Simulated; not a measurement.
A crystal relaxed with r2SCAN has space group P3m1 (No. 156) and a = 4.216 Å, c = 10.337 Å.

| atom | site | x | y | z |
| --- | --- | --- | --- | --- |
| Al | 1a | 0.0000 | 0.0000 | 0.9998 |
| Xx | 1c | 0.6667 | 0.3333 | 0.6735 |
| Xx | 1b | 0.3333 | 0.6667 | 0.3278 |
| As | 1c | 0.6667 | 0.3333 | 0.9300 |
| As | 1b | 0.3333 | 0.6667 | 0.5822 |
| As | 1a | 0.0000 | 0.0000 | 0.2366 |

With r2SCAN the gap is 0.69 eV and direct, at Γ. The HSE06 gap is direct at Γ: 0.96 eV. Meshes: r2SCAN 12×12×4, HSE06 6×6×2. r2SCAN's ε∞ is 10.8 along all three axes, to this precision.

Question: Which element is Xx?
A. B
B. Ga
C. Tl
D. In

Answer: D. Xx is In: AlIn2As3, ordered on the zincblende lattice (P3m1) with 6 atoms a cell. Al is surrounded by 4 As at 2.45–2.54 Å; In is surrounded by 4 As at 2.61–2.65 Å; In is surrounded by 4 As at 2.61–2.63 Å; As is surrounded by 3 Al at 2.54 Å and 1 In at 2.65 Å; As is surrounded by 4 In at 2.61–2.63 Å; As is surrounded by 1 Al at 2.45 Å and 3 In at 2.61 Å.

Spin-unpolarised throughout. Whether this structure exists isn't addressed.

Spin-orbit coupling is left out, which matters wherever the heavy atoms make up the band edges.

The meshes of the hybrids are coarse, so their gaps aren't converged to the digits shown.

For a response run the program warns that the ground state's bands aren't all converged, so ε∞ carries an extra error.

Run times: 7 timed runs behind this (inputs of 6 atoms) took 17 s to 4 min of wall time each (median 40 s), on 2 threads of AMD EPYC 7R13 (Zen 3), plus one NVIDIA H100 GPU for 3 of the runs. Among them: r2SCAN single point, 34 s on 2 threads; HSE06 single point, 69 s on one NVIDIA H100 GPU, with 2 threads. The times give a sense of scale, and aren't a controlled comparison. The hosts were shared, so the times are rough. The program was a development build.
